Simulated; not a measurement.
Energy, volume and coordination in Al3BAs2

All numbers below come from an electronic-structure code, DFT PBE, scalar-relativistic, plane waves, PAW. All cells share a 420 eV cutoff and Γ-centred k meshes spaced at most about 0.3 Å⁻¹ (about 0.25 or finer for metals, 2π included). No spin polarisation.

These are static total energies at zero pressure. Rows are sorted by volume; energies count from the lowest form computed. Coordination counts As or B atoms around Al (for each partner element, those within 1.25 times its shortest distance or 1.15 times the sum of covalent radii, where it is the nearest in units of that sum or under 1.3; the shortest distance is added where it is long for a bond; a slash parts the counts of unlike sites). The table shows 5 of 7 forms computed.

```
row    form    source  atoms       coordination  V (Å³/atom)  gap on mesh (eV)  ΔE (meV/atom)
  1   P-3m1  invented      6               Al 6         16.0                 0              0
  2   P-6m2  invented      6  Al 6 from 3.0 Å/9         17.0                 0            612
  3    P4mm  invented      6             Al 1/6         18.7                 0              ?
  4  P6/mmm  invented      6               Al 4         21.0                 0            830
  5   P-4m2  invented      6             Al 2/4         23.8                 0            393
```

The cell of row 3:

```xyz
6
Lattice="4.3697 0.0000 0.0000 0.0000 4.3697 0.0000 0.0000 0.0000 5.8668" Properties=species:S:1:pos:R:3 pbc="T T T"
Al    0.0000    0.0000    3.9860
Al    2.1849    0.0000    5.6779
Al    0.0000    2.1849    5.6779
B     2.1849    2.1849    5.2762
As    0.0000    0.0000    1.4944
As    2.1849    2.1849    1.6449
```

Question: Estimate the missing energy, and say where the row ranks.

Answer: 0.37 eV/atom, which puts it above row 1 and below row 5. Counting As or B atoms around Al, row 3 has Al 1/6 and the lowest form (row 1) has Al 6.

An observed structure of this formula, if there is one, may be missing.

For metals, differences of a few meV/atom aren't resolved. Cells relaxed within their symmetry can be saddle points. Some types were kept out of the candidates beforehand, so the set may lack a known form.
